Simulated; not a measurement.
## Hf2NbO2: a bulk modulus from differences

The structure comes from a generated guess, relaxed at this level; another structure or a mixture of phases may lie lower.

Method: DFT PBE, scalar-relativistic, plane waves, PAW. Plane waves to 420 eV, a 14×14×14 mesh through Γ for the 5-atom cell and 0.10 eV Gaussian smearing; no spin polarisation.

```
Hf Nb O
1.0
    -1.60373    1.60373    6.60044
     1.60373   -1.60373    6.60044
     1.60373    1.60373   -6.60044
Hf Nb O
2 1 2
Direct
  0.14316 0.14316 0.00000
  0.85684 0.85684 0.00000
  0.50000 0.50000 0.00000
  0.68068 0.68068 0.00000
  0.31932 0.31932 0.00000
```

The cell was set to several volumes, with shape and atoms relaxed at each where symmetry leaves them free. Pressure is positive in compression, and energies count from the lowest row. No row has a gap on its mesh.

```tsv
row	V (Å³/atom)	P (GPa)	ΔE (meV/atom)
1	11.951	31.61	143.6
2	12.358	?	?
3	12.766	13.22	32.2
4	13.173	6.11	7.7
5	13.581	0.00	0.0
6	13.988	-5.22	6.8
7	14.396	-9.67	25.8
8	14.939	-14.59	67.2
```

Question: Find B = −V·ΔP/ΔV from rows 4 and 6 and from rows 1 and 3, and from the two its slope B′ and its value B0 at zero pressure.

Answer: Rows 4 and 6 give −(13.173 + 13.988)/2 × (-5.22 − (6.11))/(13.988 − 13.173) = 188.8 GPa at a mean pressure of 0.45 GPa. Rows 1 and 3 give −(11.951 + 12.766)/2 × (13.22 − (31.61))/(12.766 − 11.951) = 278.9 GPa at a mean pressure of 22.41 GPa. So B′ = (278.9 − 188.8)/(22.41 − (0.45)) = 4.10 and B0 = 188.8 − 4.10 × (0.45) = 187.0 GPa. A third-order Birch–Murnaghan fit to all the energies gives B0 = 187.8 GPa and B′ = 4.2.

Question: Estimate the pressure and energy of row 2.

Answer: From row 5, V0 = 13.581 × (1 + (0.00)/187.0) = 13.581 Å³/atom. Murnaghan's form P = (B0/B′)·[(V0/V)^B′ − 1] gives (187.0/4.10) × [(13.581/12.358)^4.10 − 1] = 21.55 GPa; the computed pressure is 21.61 GPa, so the estimate is off by -0.06 GPa. The work of compression from row 3, with the mean of the two pressures, gives ΔE = 32.2 + (21.55 + 13.22)/2 × (12.766 − 12.358)/160.2 × 1000 = 76.5 meV/atom (1 eV/Å³ = 160.2 GPa); the computed value is 76.3 meV/atom.

Spin–orbit coupling, which can matter for Hf, is left out. An odd number of electrons in the primitive cell allows no gap without spin; a larger cell or a magnetic state could open one. All volumes keep the k mesh of the relaxed cell. A later test with randomly moved atoms came back to the same energy, though modes that don't fit the test's cell weren't probed.

Wall times with 5 atoms in the input, where recorded: PBE fixed-volume relaxation (7 runs), 2.5 to 4 min each; PBE cell relaxation (2 runs), 78 s to 5.8 min each. They ran on one thread of Intel Xeon at 2.7 GHz. Launch command: `dft run input.yaml --threads 1 --pin off --max-ram 2560MiB --backend cpu --events-out ev --progress --plain --runs-dir out`. The times give a sense of scale, and aren't a controlled comparison. The hosts were shared, so the times are rough. The program was a development build.
